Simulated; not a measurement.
# How far is this InGa2As3 from the hull?

Level of theory: DFT PBE, scalar-relativistic, plane waves, PAW. Settings: cutoff 420 eV, Γ-centred meshes spaced at most about 0.3 Å⁻¹, and about 0.25 Å⁻¹ or finer for metals (2π included), Gaussian smearing. No spin polarisation.

Formation energies are uncorrected and refer to the elements' standard structures at the same level.

Temperature and zero-point effects are left out. The k mesh leaves some 4 meV/atom of noise in the energy of each metallic cell. The reference form of As is held partly by dispersion forces, which this level lacks.

The competitors are the elements and 9 reference phases of this chemical system (from databases or known types, among them Ga3As, GaAs, In2GaAs3, In3As, In3Ga, InAs, InGa, InGa3), relaxed at the same level; other known phases may be missing.

The candidate was reached from: In and Ga ordered on zinc blende sites.

Space group P3m1 (No. 156). a = 4.166 Å, b = 4.166 Å, c = 10.242 Å, α = 90.00°, β = 90.00°, γ = 120.00°
```
atom  site  symmetry       x       y       z
  In    1a       3m. 0.0000  0.0000  0.3348
  Ga    1b       3m. 0.3333  0.6667  0.9938
  Ga    1c       3m. 0.6667  0.3333  0.6732
  As    1b       3m. 0.3333  0.6667  0.2359
  As    1a       3m. 0.0000  0.0000  0.5956
  As    1c       3m. 0.6667  0.3333  0.9166
```

The lowest competing mixture at this composition:

| phase | space group | source | share of atoms | ΔE_f (eV/atom) |
| --- | --- | --- | --- | --- |
| GaAs | F-43m (No. 216) | COD | 0.6667 | -0.352 |
| InAs | F-43m (No. 216) | Materials Project | 0.3333 | -0.244 |

Q: What are the hull's energy here, the candidate's formation energy and its margin?

A: The hull lies at -0.316 eV/atom, the weighted sum of the last column. The candidate has -0.290 eV/atom, which is 26 meV/atom above it. The candidate matches no cell in the subsets of the Crystallography Open Database and the Materials Project at hand. That margin is within the range where metastable phases are often made. Whether it is a true minimum wasn't tested by phonons.
